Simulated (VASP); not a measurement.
# Ge: convergence, relaxation of the cell

Ge, P-1 (no. 2), 2 atoms in the cell. R2SCAN, relaxation of the cell; PAW potentials Ge_d (PBE set). VASP 6.6.1.

Wanted: cell lengths a, b, c within 0.2 %; volume within 0.4 %.

Cell lengths a, b, c: deviations are given in % of the longest one.

The series start from Relaxations run in a row: 2; Cutoff ENCUT (eV): 400; Force threshold EDIFFG (eV/Å): -0.01; Relaxation method: conjugate gradient, POTIM 0.5; Precision mode: Accurate. Each series keeps the choices made before it, and each single choice may use up half of a tolerance. Times cover all steps of a run.

## Relaxations run in a row

| Relaxations run in a row | Cell lengths a, b, c, largest deviation against the largest value | Volume (Å³/atom) | Time (s) |
|---|---|---|---|
| 1 | 0 % | 22.72 | 258 |
| 2 | 0 % | 22.72 | 347 |
| 3 (reference) | 0 % | 22.72 | 358 |

Chosen: 1, the loosest value from which every tighter one stays within half of the tolerance.

## Cutoff ENCUT (eV)

| Cutoff ENCUT (eV) | Cell lengths a, b, c, largest deviation against the largest value | Volume (Å³/atom) |
|---|---|---|
| 250 | 2.8 % | 21.06 |
| 300 | 0.27 % | 22.67 |
| 350 | 0.079 % | 22.8 |
| 400 | 0.18 % | 22.72 |
| 450 | 0.12 % | 22.76 |
| 500 | 0.007 % | 22.83 |
| 550 | 0.029 % | 22.85 |
| 600 (reference) | 0 % | 22.83 |

Chosen: 500.

## Force threshold EDIFFG (eV/Å)

| Force threshold EDIFFG (eV/Å) | Cell lengths a, b, c, largest deviation against the largest value | Volume (Å³/atom) |
|---|---|---|
| -0.05 | 0.18 % | 22.78 |
| -0.02 | 0.034 % | 22.83 |
| -0.01 | 0.034 % | 22.83 |
| -0.005 | 0.0097 % | 22.82 |
| -0.002 (reference) | 0 % | 22.82 |

Chosen: -0.02.

The chosen run and the next tighter one took the same steps, so the threshold itself isn't tested here.

## Relaxation method

| Relaxation method | Cell lengths a, b, c, largest deviation against the largest value | Volume (Å³/atom) |
|---|---|---|
| conjugate gradient, POTIM 0.5 | 0 % | 22.83 |
| conjugate gradient, POTIM 0.2 | 0.066 % | 22.81 |
| conjugate gradient, POTIM 1.0 | 0.028 % | 22.82 |
| quasi-Newton, POTIM 0.5 | 0.099 % | 22.81 |
| quasi-Newton, POTIM 0.5, at least 5 electronic steps | 0.099 % | 22.81 |
| velocity quench, POTIM 0.1 | 0.12 % | 22.82 |

Chosen: conjugate gradient, POTIM 0.5.

## Precision mode

| Precision mode | Cell lengths a, b, c, largest deviation against the largest value | Volume (Å³/atom) | Time (s) |
|---|---|---|---|
| Accurate | 0 % | 22.83 | 356 |
| Normal | 0.068 % | 22.86 | 139 |
| High | 0.05 % | 22.86 | 373 |

Chosen: Normal, the fastest of those that stay within half of the tolerance.

## All choices together

| Input | Cell lengths a, b, c, largest deviation against the largest value | Volume (Å³/atom) |
|---|---|---|
| the program's own cutoff and thresholds (naive) | 0.16 % | 22.74 |
| chosen settings | 0.068 % | 22.86 |
| reference settings throughout | 0 % | 22.85 |

The tolerance is met.

Values of the reference run: Cell lengths a, b, c: 4.013, 4.013, 4.013 Å.

## The input

INCAR.step1:
```
PREC = Normal
ENCUT = 500
EDIFF = 1E-7
ISMEAR = 0
SIGMA = 0.05
LREAL = F
LASPH = T
NELM = 100
ALGO = Normal
LWAVE = F
LCHARG = F
METAGGA = R2SCAN
LMIXTAU = T
IBRION = 2
NSW = 80
ISIF = 3
EDIFFG = -0.02
POTIM = 0.5
ISYM = 0
KPAR = 4
```

INCAR.step2, as INCAR.step1 but for:
```
- IBRION = 2
- NSW = 80
- ISIF = 3
- EDIFFG = -0.02
- POTIM = 0.5
+ NSW = 0
+ ISIF = 2
```

KPOINTS:
```
k-points
0
Gamma
  6 6 6
```

POSCAR.step1:
```
Ge
1.0
   -0.0119080000      2.9335120000      2.9147940000
    2.8927800000      0.0094480000      2.8934380000
    2.8880210000      2.9073960000      0.0142080000
Ge
2
Direct
    0.7443410000      0.7549490000      0.7551460000
    0.5056590000      0.4950510000      0.4948540000
```

POSCAR.step2:
```
Ge
1.0
   -0.0006345402      2.8394785630      2.8393652743
    2.8376739662      0.0010772598      2.8378660878
    2.8380409627      2.8381534721      0.0006079095
Ge
2
Direct
    0.7500616942      0.7498948675      0.7498643821
    0.4999383058      0.5001051325      0.5001356179
```

Commands (each step's output is kept before the next begins):
```
cat potpaw_PBE.64/Ge_d/POTCAR > POTCAR
cp INCAR.step1 INCAR
cp POSCAR.step1 POSCAR
mpirun -np 4 vasp_std > vasp.out
# POSCAR: the CONTCAR of the step before
cp INCAR.step2 INCAR
cp POSCAR.step2 POSCAR
mpirun -np 4 vasp_std > vasp.out
```

Limits: the start was distorted on purpose (volume up by 6 %, random strain, atoms moved at random), so the space group given is the start's and not the crystal's.

The chosen input took VASP 6.6.1 139 s on 4 cores (Intel Xeon 6975P-C (Granite Rapids)), a shared host.

## An input that fails: cell relaxed at a low cutoff (with PREC = Low)

It runs to its end, but against the unchanged starting input it is off by 4.6 % in the cell lengths a, b, c, 13 % in the volume.

Changes against the starting input:
```
(all steps)
- PREC = Accurate
- ENCUT = 400
+ PREC = Low
+ ENCUT = 250
(POSCAR.step3)
-   -0.0004301225      2.8327603675      2.8324548345
-    2.8316647012      0.0003472696      2.8318759714
-    2.8318243742      2.8321533292      0.0000879328
+    0.0018968914      2.7120788656      2.7075687075
+    2.7013903772      0.0065875925      2.7029364870
+    2.7008260516      2.7067800486      0.0071225033
-    0.7500089805      0.7499739103      0.7499622696
-    0.4999910195      0.5000260897      0.5000377304
+    0.7503774780      0.7496465147      0.7495658867
+    0.4996225220      0.5003534853      0.5004341133
```
